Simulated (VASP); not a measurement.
# TaS2 in VASP: single point with PBEsol+D4

Aim: the single point of TaS2 with PBEsol+D4.

Everything below comes from runs of VASP 6.6.1. Logs are shortened: lines on timing, memory, paths and dates and some standing lists are left out, and cuts for length are marked.

## Step 1: The slab as given

The cell holds a slab with vacuum, 3 atoms: a = 3.236 Å, b = 3.236 Å, c = 24.520 Å, α = 90.00°, β = 90.00°, γ = 120.00°.

The cell was built by a generator and needn't be a form met in nature.

## Step 2: Single point, PBEsol+D4

The input, INCAR:

```
SYSTEM = TaS2
PREC = Accurate ; ENCUT = 520
EDIFF = 1E-6 ; ISMEAR = 0
SIGMA = 0.04 ; LREAL = .False.
LASPH = .True. ; NELM = 100
ALGO = Normal ; ISIF = 2
LWAVE = .False. ; LCHARG = .False.
LDIPOL = .True. ; IDIPOL = 3
DIPOL = 0.5 0.5 0.378 ; GGA = PS
IVDW = 13 ; NBANDS = 18
```

The input, KPOINTS:

```
Automatic mesh
0
Gamma
  12 12 1
  0 0 0
```

The input, POSCAR:

```
TaS2
1.0
    3.2356011325      0.0000000000      0.0000000000
   -1.6178005663      2.8021127773      0.0000000000
    0.0000000000      0.0000000000     24.5200000000
S Ta
2 1
Direct
    0.6666666667      0.3333333333      0.3139691863
    0.6666666667      0.3333333333      0.4425728219
    0.3333333333      0.6666666667      0.3783924853
```

Potentials or basis: VASP PAW PBE potentials, release 64 (S, Ta_pv).

The run is started by

```
$ cat potpaw_PBE.64/S/POTCAR potpaw_PBE.64/Ta_pv/POTCAR > POTCAR
$ mpirun -np 1 vasp_std > vasp.out
```

OUTCAR:

```text
SYSTEM = TaS2
   PREC = Accurate
   ENCUT = 520
   EDIFF = 1E-6
   ISMEAR = 0
   LREAL = .False.
   LASPH = .True.
   NELM = 100
   ISIF = 2
   GGA = PS
   IVDW = 13

 ion  position               nearest neighbor table
   1  0.667  0.333  0.314-   3 2.45   3 2.45   3 2.45
   2  0.667  0.333  0.443-   3 2.44   3 2.44   3 2.44
   3  0.333  0.667  0.378-   2 2.44   2 2.44   2 2.44   1 2.45   1 2.45   1 2.45

  LATTYP: Found a hexagonal cell.
 ALAT       =     3.2356011325
 C/A-ratio  =     7.5781899548

  Lattice vectors:

 A1 = (   3.2356011325,   0.0000000000,   0.0000000000)
 A2 = (  -1.6178005663,   2.8021127773,   0.0000000000)
 A3 = (   0.0000000000,   0.0000000000,  24.5200000000)

Analysis of symmetry for initial positions (statically):
=====================================================================
 Subroutine PRICEL returns:
 Original cell was already a primitive cell.

 Routine SETGRP: Setting up the symmetry group for a
 hexagonal supercell.

 Subroutine GETGRP returns: Found  6 space group operations
 (whereof  6 operations were pure point group operations)
 out of a pool of 24 trial point group operations.

The static configuration has the point symmetry C_3v.

Analysis of symmetry for dynamics (positions and initial velocities):
=====================================================================
 Subroutine PRICEL returns:
 Original cell was already a primitive cell.

 Routine SETGRP: Setting up the symmetry group for a
 hexagonal supercell.

 Subroutine GETGRP returns: Found  6 space group operations
 (whereof  6 operations were pure point group operations)
 out of a pool of 24 trial point group operations.

The dynamic configuration has the point symmetry C_3v.

 Subroutine INISYM returns: Found  6 space group operations
 (whereof  6 operations are pure point group operations),
 and found     1 'primitive' translations

----------------------------------------------------------------------------------------

                                     Primitive cell

  volume of cell :     222.3111

  direct lattice vectors                    reciprocal lattice vectors
     3.235601132  0.000000000  0.000000000     0.309061581  0.178436787  0.000000000
    -1.617800566  2.802112777  0.000000000     0.000000000  0.356873573  0.000000000
     0.000000000  0.000000000 24.520000000     0.000000000  0.000000000  0.040783034

  length of vectors
     3.235601132  3.235601133 24.520000000     0.356873573  0.356873573  0.040783034

  position of ions in fractional coordinates (direct lattice)
     0.666666667  0.333333333  0.313969186
     0.666666667  0.333333333  0.442572822
     0.333333333  0.666666667  0.378392485

  ion indices of the primitive-cell ions
   primitive index   ion index
                 1           1
                 2           2
                 3           3

----------------------------------------------------------------------------------------

 KPOINTS: Automatic mesh

Automatic generation of k-mesh.
 Grid dimensions read from file:
 generate k-points for:   12   12    1

 Generating k-lattice:

  Cartesian coordinates                     Fractional coordinates (reciprocal lattice)
     0.025755132  0.014869732  0.000000000     0.083333333 -0.000000000  0.000000000
     0.000000000  0.029739464  0.000000000     0.000000000  0.083333333  0.000000000
     0.000000000  0.000000000  0.040783034     0.000000000  0.000000000  1.000000000

  Length of vectors
     0.029739464  0.029739464  0.040783034

  Shift w.r.t. Gamma in fractional coordinates (k-lattice)
     0.000000000  0.000000000  0.000000000

 Subroutine IBZKPT returns following result:
 ===========================================

 Found     19 irreducible k-points:

 Following reciprocal coordinates:
            Coordinates               Weight
  0.000000  0.000000  0.000000      1.000000
  0.083333 -0.000000  0.000000      6.000000
  0.166667 -0.000000  0.000000      6.000000
  0.250000 -0.000000  0.000000      6.000000
  0.333333  0.000000  0.000000      6.000000
  0.416667 -0.000000  0.000000      6.000000
[... 11 lines left out ...]
  0.333333  0.250000  0.000000     12.000000
  0.333333  0.333333  0.000000      2.000000
   k-points           NKPTS =     19   k-points in BZ     NKDIM =     19   number of bands    NBANDS=     18
   number of dos      NEDOS =    301   number of ions     NIONS =      3
   total plane-waves  NPLWV = 110592
   dimension x,y,z NGX =    24 NGY =   24 NGZ =  192
   dimension x,y,z NGXF=    48 NGYF=   48 NGZF=  384
   ions per type =               2   1
   NGX,Y,Z   is equivalent  to a cutoff of  12.33, 12.33, 13.02 a.u.
   NGXF,Y,Z  is equivalent  to a cutoff of  24.66, 24.66, 26.04 a.u.
 SYSTEM =  TaS2
   PREC   = accura    normal or accurate (medium, high low for compatibility)
   ISTART =      0    job   : 0-new  1-cont  2-samecut
   ICHARG =      2    charge: 1-file 2-atom 10-const
   ISPIN  =      1    spin polarized calculation?
   LNONCOLLINEAR =      F non collinear calculations
   LSORBIT =      F    spin-orbit coupling
   LASPH  =      T    aspherical Exc in radial PAW
   ENCUT  =  520.0 eV  38.22 Ry    6.18 a.u.   6.02  6.02 45.59*2*pi/ulx,y,z
   NELM   =    100;   NELMIN=  2; NELMDL= -5     # of ELM steps
   EDIFF  = 0.1E-05   stopping-criterion for ELM
   LREAL  =      F    real-space projection
   EDIFFG = 0.1E-04   stopping-criterion for IOM
   NSW    =      0    number of steps for IOM
   IBRION =     -1    ionic relax: 0-MD 1-quasi-New 2-CG
   NFREE  =      0    steps in history (QN), initial steepest desc. (CG)
   ISIF   =      2    stress and relaxation
   ISYM   =      2    0-nonsym 1-usesym 2-fastsym
   POTIM  = 0.5000    time-step for ionic-motion
   TEBEG  =    0.0;   TEEND  =   0.0 temperature during run
   PSTRESS=    0.0 pullay stress
   NELECT =      23.0000    total number of electrons
   NUPDOWN=      -1.0000    fix difference up-down
   EMIN   =  10.00;   EMAX   =-10.00  energy-range for DOS
   EFERMI =   0.00;   METHOD = LEGACY
   ISMEAR =     0;   SIGMA  =   0.04  broadening in eV -4-tet -1-fermi 0-gaus
   EFERMI_NEDOS =   21; number of points for ismear=-14 and -15
   IALGO  =     38    algorithm
   IMIX   =      4    mixing-type and parameters
     AMIX     =   0.40;   BMIX     =  1.00
     AMIX_MAG =   1.60;   BMIX_MAG =  1.00
  volume/ion in A,a.u.               =      74.10       500.08
  Fermi-wavevector in a.u.,A,eV,Ry     =   0.768535  1.452321  8.036231  0.590646
  Thomas-Fermi vector in A             =   1.869329
   LORBIT       =      0    0 simple, 1 ext, 2 COOP (PROOUT), +10 PAW based schemes
   GGA     = PS    functional components
   LHFCALC =     F    Hartree Fock is set to
   AEXX    =    0.0000 exact exchange contribution
   IVDW    =    13    specifies the selected vdW correction
   LEPSILON=     F    determine dielectric tensor
   LRPA    =     F    only Hartree local field effects (RPA)
 non-spin polarized calculation
 Gauss-broadening in eV      SIGMA  =   0.04
  energy-cutoff  :      520.00
  volume of cell :      222.31
 maximum number of plane-waves:      6043
   NGX = 13   NGY = 13   NGZ = 91

 dipolmoment           0.000000      0.000000      0.000077 electrons x Angstroem

 number of electron      23.0000004 magnetization

 dipolmoment           0.000000      0.000000     -0.000718 electrons x Angstroem

 Free energy of the ion-electron system (eV)
  ---------------------------------------------------
  ext. energy  EPLUGINS =         0.00000000
  ---------------------------------------------------
  free energy    TOTEN  =       -24.56061556 eV

  energy without entropy =      -24.55863401  energy(sigma->0) =      -24.55962478

 E-fermi :  -3.2223     XC(G=0):  -3.0899

 val. band max:       -3.2471144762   @ k =   0.2500  -0.0000   0.0000
 cond. band min:      -3.0871880951   @ k =   0.3333   0.1667   0.0000
 fundamental gap:      0.1599263811
 Fermi energy:        -3.2222505871

 k-point     1 :       0.0000    0.0000    0.0000
  band No.  band energies     occupation
      1     -37.4552      2.00000
      2     -37.2668      2.00000
      3     -37.2668      2.00000
      4     -17.4019      2.00000
      5     -15.7775      2.00000
      6      -9.0261      2.00000
[... 10 lines left out ...]
     17       1.9066      0.00000
     18       2.4799      0.00000

 k-point     2 :       0.0833   -0.0000    0.0000
  band No.  band energies     occupation
      1     -37.4497      2.00000
      2     -37.2954      2.00000
      3     -37.2732      2.00000
      4     -17.2899      2.00000
      5     -15.7421      2.00000
      6      -8.8910      2.00000
[... 10 lines left out ...]
     17       2.3212      0.00000
     18       2.6165      0.00000

 k-point     3 :       0.1667   -0.0000    0.0000
  band No.  band energies     occupation
      1     -37.4348      2.00000
      2     -37.3727      2.00000
      3     -37.2908      2.00000
      4     -16.9724      2.00000
      5     -15.6417      2.00000
      6      -8.5254      2.00000
[... 10 lines left out ...]
     17       2.8964      0.00000
     18       3.0070      0.00000

 k-point     4 :       0.2500   -0.0000    0.0000
  band No.  band energies     occupation
      1     -37.4765      2.00000
      2     -37.4144      2.00000
      3     -37.3148      2.00000
      4     -16.5053      2.00000
      5     -15.4949      2.00000
      6      -8.1428      2.00000
[... 270 lines left out ...]
      4     -15.4015      2.00000
      5     -15.1327      2.00000
      6      -8.3495      2.00000
[... 10 lines left out ...]
     17       4.1601      0.00000
     18       5.1271      0.00000

 k-point    18 :       0.3333    0.2500    0.0000
  band No.  band energies     occupation
      1     -37.6077      2.00000
      2     -37.4822      2.00000
      3     -37.3657      2.00000
      4     -15.1656      2.00000
      5     -15.0498      2.00000
      6      -8.3166      2.00000
[... 10 lines left out ...]
     17       3.6954      0.00000
     18       4.9925      0.00000

 k-point    19 :       0.3333    0.3333    0.0000
  band No.  band energies     occupation
      1     -37.5765      2.00000
      2     -37.5307      2.00000
      3     -37.3630      2.00000
      4     -15.0803      2.00000
      5     -15.0137      2.00000
      6      -8.3711      2.00000
[... 10 lines left out ...]
     17       3.9638      0.00000
     18       4.4129      0.00000

------------------------ aborting loop because EDIFF is reached ----------------------------------------

 vacuum level on the upper side and lower side of the slab       (xc-potential included)        -0.016        -0.002

  DFT-D4 for vdW energy calculation

  Edisp (eV):   -0.38039

  FORCE on cell =-STRESS in cart. coord.  units (eV):
  Direction    XX          YY          ZZ          XY          YZ          ZX
  --------------------------------------------------------------------------------------
  -------------------------------------------------------------------------------------
  Total       1.55234     1.55234    -0.02595    -0.00000     0.00000     0.00000
  in kB      11.18755    11.18755    -0.18703    -0.00000     0.00000     0.00000
  external pressure =        7.40 kB  Pullay stress =        0.00 kB

 VOLUME and BASIS-vectors are now :
 -----------------------------------------------------------------------------
  energy-cutoff  :      520.00
  volume of cell :      222.31
      direct lattice vectors                 reciprocal lattice vectors
     3.235601132  0.000000000  0.000000000     0.309061581  0.178436787  0.000000000
    -1.617800566  2.802112777  0.000000000     0.000000000  0.356873573  0.000000000
     0.000000000  0.000000000 24.520000000     0.000000000  0.000000000  0.040783034

 POSITION                                       TOTAL-FORCE (eV/Angst)
 -----------------------------------------------------------------------------------
      1.61780      0.93404      7.69852         0.000000     -0.000000      0.040191
      1.61780      0.93404     10.85189         0.000000     -0.000000      0.036188
     -0.00000      1.86808      9.27818        -0.000000      0.000000     -0.076380
 -----------------------------------------------------------------------------------
    total drift:                               -0.000000      0.000000     -0.000466

  FREE ENERGIE OF THE ION-ELECTRON SYSTEM (eV)
  ---------------------------------------------------
  free  energy   TOTEN  =       -24.9410011424 eV

  energy  without entropy=      -24.9390195986  energy(sigma->0) =      -24.94001037

 vacuum level on the upper side and lower side of the slab         2.694         2.709
```

It took 54 s on 1 thread of Intel Xeon 6975P-C (Granite Rapids), shared host; peak memory 0.33 GiB.

What came out:

```
Free energy                : -24.9410 eV
Largest force              : 0.076 eV/Å
Band gap on the k mesh     : none (metal or under the smearing width)
Dispersion energy per atom : -0.127 eV
```

Forces in eV/Å, atoms in the order of the input:
```
S    0.000  0.000  0.040
S    0.000  0.000  0.036
Ta   0.000  0.000 -0.076
```

Caveat: the PAW data sets were made with another functional, which shifts forces and pressure a little. Spin-orbit coupling is left out, which matters for the levels of Ta.
